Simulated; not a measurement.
Rigid (100) slab of LaS, space group Fm-3m (No. 225):

```xyz
6
Lattice="4.1594 0.0000 0.0000 0.0000 4.1594 0.0000 0.0000 0.0000 22.8823" Properties=species:S:1:pos:R:3 pbc="T T T"
La    0.0000    0.0000    8.5000
S     2.0797    2.0797    8.5000
La    2.0797    2.0797   11.4280
S     0.0000    0.0000   11.3129
La    0.0000    0.0000   14.1259
S     2.0797    2.0797   14.4620
```

Method: DFT PBE, scalar-relativistic, plane waves, PAW. Plane waves to 420 eV, a k mesh through Γ of 7×7×1 on the computed 7-atom cell and Gaussian smearing (0.10 eV); no spin polarisation. A dipole correction removes the field between periodic images along c.

An adatom of S is held over the places (i/4, j/4) of the 1×1 surface cell, counted from the highest atom (S), and only its height relaxes; one adatom per 17.3 Å².

(1) What is the energy landscape, counted from its lowest point?

The slab is thin and held rigid, with forces of up to 2.5 eV/Å left on its atoms, so relaxing it could reorder the places.

Without spin polarisation weakly bound places lie too high for an open-shell atom.

Spin-orbit coupling is left out, which matters for the bands of heavy elements. Spin polarisation was left out, and a magnetic state may lie lower.

## Answers

(1) Energies in eV:

```
i   j=0   j=1   j=2   j=3
0  0.71  0.00  0.22  0.00
1  0.00  0.26  0.72  0.26
2  0.22  0.72  0.78  0.72
3  0.00  0.26  0.72  0.26
```

Heights over the highest slab atom in Å:

```
i   j=0   j=1   j=2   j=3
0  2.05  1.78  1.57  1.78
1  1.78  1.84  2.08  1.84
2  1.57  2.08  2.33  2.08
3  1.78  1.84  2.08  1.84
```

Wall time of the runs, where recorded: PBE cell relaxation (2 atoms), 8.7 s; PBE relaxation (7 runs, 6 to 7 atoms), 41 s to 2.3 min each. They ran on 2 threads of Arm Neoverse V1. Launch command: `dft run input.yaml --threads 2 --pin off --max-ram 5632MiB --backend cpu --events-out ev --progress --plain --runs-dir out`. The times give a sense of scale, and aren't a controlled comparison. The hosts were shared with other jobs. The program was a development build.
